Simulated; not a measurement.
## BiF3-type PaH₃

Level of theory: DFT, PBE+U (U_eff = 3 eV on Pa 5f), scalar-relativistic, collinear spin; plane waves to 420 eV with PAW datasets, Γ-centred 6×6×6 mesh, 0.05 eV Gaussian smearing. The datasets are the program's generated set soft_2.

```
Pa H
1.0
     0.00000    2.72300    2.72300
     2.72300    0.00000    2.72300
     2.72300    2.72300    0.00000
Pa H
1 3
Direct
  0.00000 0.00000 0.00000
  0.50000 0.50000 0.50000
  0.25000 0.25000 0.25000
  0.75000 0.75000 0.75000
```

The cell came from substitution into a structure type; whether the compound takes it is for experiment to say.

Starting moments: Pa 1.4 μB on each such atom, all parallel.

Two runs on this cell, alike but for how the open shells were started and searched, both converged. The ends of their outputs, energies left out:

Run A:

```
Magnetization: 2.0093 μB (9.0046 up, 6.9954 down)
Absolute magnetization: 2.0993 μB (∫|ρ↑−ρ↓|, with the PAW one-centre terms)
Per-site moments (μB) at R_I (Å): [(1.13263, 0.97275), (0.01249, 0.97275), (0.06809, 0.97275), (0.06809, 0.97275)]
Entropy (-TS):   -0.009234 eV (-2.308 meV/atom)
Fermi energy:    13.350855 eV
--- Stress (GPa, compression-positive) ---
       -4.407240       0.000000       0.000000
        0.000000      -4.407240       0.000000
        0.000000       0.000000      -4.407240
  P = ⅓ Tr σ = -4.4072 GPa (-44.072 kbar)
--- Löwdin populations: 4 sites ---
  site symbol       q [e]    m [muB]
     0     Pa     12.8382     2.0891
     1      H      1.0388    -0.0407
     2      H      1.0456    -0.0246
     3      H      1.0456    -0.0246
--- Occupation matrices: 1 shell (run DFT+U table (all-electron-ortho-atomic); ε = 2.79e-3) ---
  Pa0 f_5F up     Tr n = 1.6435  λ = 0.049 0.049 0.049 0.057 0.479 0.479 0.479  [3× z3 0.33 (T1u 1.00) T1u(1.00) | xyz 1.00 (A2u 1.00) A2u(1.00) | 3× z(x2-y2) 0.33 (T2u 1.00) T2u(1.00)]
  Pa0 f_5F dn     Tr n = 0.1879  λ = 0.002 0.002 0.002 0.041 0.041 0.041 0.058  [3× z(x2-y2) 0.33 (T2u 1.00) T2u(1.00) | 3× z3 0.33 (T1u 1.00) T1u(1.00) | xyz 1.00 (A2u 1.00) A2u(1.00)]
```

Run B:

```
Magnetization: 2.0093 μB (9.0046 up, 6.9954 down)
Absolute magnetization: 2.0962 μB (∫|ρ↑−ρ↓|, with the PAW one-centre terms)
Per-site moments (μB) at R_I (Å): [(1.29327, 0.97275), (0.00121, 0.97275), (0.04678, 0.97275), (0.04678, 0.97275)]
Entropy (-TS):   -0.000533 eV (-0.133 meV/atom)
Fermi energy:    13.323531 eV
--- Stress (GPa, compression-positive) ---
       -0.476614       0.000000       0.000000
        0.000000      -0.077260       0.000000
        0.000000       0.000000      -0.476614
  P = ⅓ Tr σ = -0.3435 GPa (-3.435 kbar)
--- Löwdin populations: 4 sites ---
  site symbol       q [e]    m [muB]
     0     Pa     12.7838     2.0819
     1      H      1.0622    -0.0351
     2      H      1.0620    -0.0229
     3      H      1.0620    -0.0229
--- Occupation matrices: 1 shell (run DFT+U table (all-electron-ortho-atomic); ε = 2.07e-3) ---
  Pa0 f_5F up     Tr n = 1.8587  λ = 0.007 0.041 0.042 0.042 0.052 0.837 0.837  [yz2 0.63 (T2u 1.00) T2u(1.00) | 3× z3 0.33 (T1u 1.00) T1u(1.00) | xyz 1.00 (A2u 1.00) A2u(1.00) | 2× z(x2-y2) 0.50 (T2u 1.00) T2u(1.00)]
  Pa0 f_5F dn     Tr n = 0.1707  λ = 0.002 0.002 0.002 0.036 0.038 0.038 0.053  [3× z(x2-y2) 0.33 (T2u 1.00) T2u(1.00) | 3× z3 0.33 (T1u 1.00) T1u(1.00) | xyz 1.00 (A2u 1.00) A2u(1.00)]
```

(1) Which run ended in a state above the other, and by how much?

(2) How was each started, and what does that suggest?

Answers:

(1) Run A, by 120 meV/atom. The Hubbard penalty (U/2) Σ λ(1 − λ), summed over the shells' natural occupations, is 1.68 eV in it and 0.92 eV in the other, beside a total difference of 0.48 eV a cell: fractional occupations explain most of it. In the program's symmetry labels (of the site's group or the nearest higher one, in the neighbours' frame), the partly filled channel of Pa holds 1.4 in T2u in the higher state and 1.7 in T2u in the lower.

(2) The higher one: from atoms, symmetry kept, no search for lower states. The lower one: carried from the relaxation. That state was reached by 4 of 6 converged starts: carried from the relaxation; from atoms, default search; typed occupation matrices (random orbitals), symmetry off; from atoms, wider search. Convergence alone doesn't show that the lowest state was found, so several starts are run and the lowest energy is kept. Here keeping the full symmetry without a search trapped the shell.

λ are the eigenvalues of the shell's occupation matrix; the brackets give the leading real orbital and the representation of each set, with weights.

Spin–orbit coupling, which matters for such heavy elements, is left out. The order of the orbitals lowers the symmetry, along an axis that is one of several equivalent ones. Site moments are of spin, integrated over atomic spheres. Outside insulating oxides and halides a U of this size tends to overlocalise the f electrons and swell the cell by several per cent or more; the magnetism that it makes in a metal isn't a prediction either. The k-mesh is coarse, so small energy differences aren't converged.

The cell was relaxed in the lower state; the higher one stands under stress here and would win part of the difference back by relaxing.

Time and hardware: 7 of the runs behind this (inputs of 4 atoms) needed 6.8 s to 2.1 min of wall time each (median 60 s), on 2 threads (processor not recorded). Launch command: `dft run input.yaml --threads 2 --pin off --max-ram 2662MiB --backend cpu --events-out ev --progress --plain --runs-dir out`. The program was a development build.
